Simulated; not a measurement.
**Na5LuW4O16: ²³Na NMR of the central transition**

Cell: a structure deposited in the COD, its atoms then relaxed with PBE in this cell.

Space group I4_1/a:1 (No. 88); a = 11.3870, c = 11.2820 Å.

```
site  Wyckoff  site symmetry       x       y       z
 Na1      16f              1  0.1188  0.2940  0.9700
 Na9       4a           -4..  0.0000  0.5000  0.2500
  Lu       4b           -4..  0.5000  0.0000  0.2500
   W      16f              1  0.1824  0.5920  0.0099
 O21      16f              1  0.3234  0.5801  0.9336
 O29      16f              1  0.1809  0.7158  0.1044
 O37      16f              1  0.5598  0.1134  0.4111
 O45      16f              1  0.1461  0.4684  0.1005
```

One atom of each set is listed; the run and its k-mesh use a cell of 52 atoms with edges of 9.83, 9.83, 9.83 Å.

All values are calculated (DFT, r2SCAN, plane waves and PAW, scalar-relativistic, 500 eV cutoff, Γ-centred 3×3×3 k-points, Fermi–Dirac smearing 0.02 eV), not measured.

²³Na has I = 3/2 and Q = 104.0 mb (Pyykkö 2018); at 14.1 T its Larmor frequency is ν₀ = 158.9 MHz. Only the quadrupole interaction is simulated: positions count from each site's isotropic chemical shift, and J coupling is left out, as are shift anisotropy and dipolar coupling, which fast spinning averages.

Q: Give C_Q, η, the quadrupolar product P_Q = |C_Q|(1 + η²/3)^½, the second-order isotropic shift and the breadth of the pattern (fast magic-angle spinning) for each Na site.

A: 

```tsv
site	first shell	C_Q (MHz)	η	P_Q (MHz)	δ_QIS (ppm)	breadth (kHz)
Na1	6 O at 2.28–2.49 Å	2.37	0.89	2.66	-7.03	2.50
Na9	4 O at 2.40 Å	-2.77	0.00	2.77	-7.60	2.59
```

δ_QIS = −(ν_Q²/30ν₀²)[I(I+1) − 3/4](1 + η²/3) × 10⁶ ppm with ν_Q = 3|C_Q|/[2I(2I−1)]; it falls as 1/B₀² in ppm, and the breadth as 1/B₀ in kHz.

An axis of threefold or higher order runs through Na9, so V_zz lies along it and η is zero.

The largest force is 0.5 eV/Å, so the atoms aren't at the calculated equilibrium and relaxing them would move these values.

The run behind this (52 atoms in its input) needed 1.7 min on 4 threads of Arm Neoverse V1. Launch command: `dft run input.yaml --threads 4 --pin off --max-ram 8192MiB --backend cpu --events-out ev --progress --plain --runs-dir out`. The host was shared, and the program was a development build.
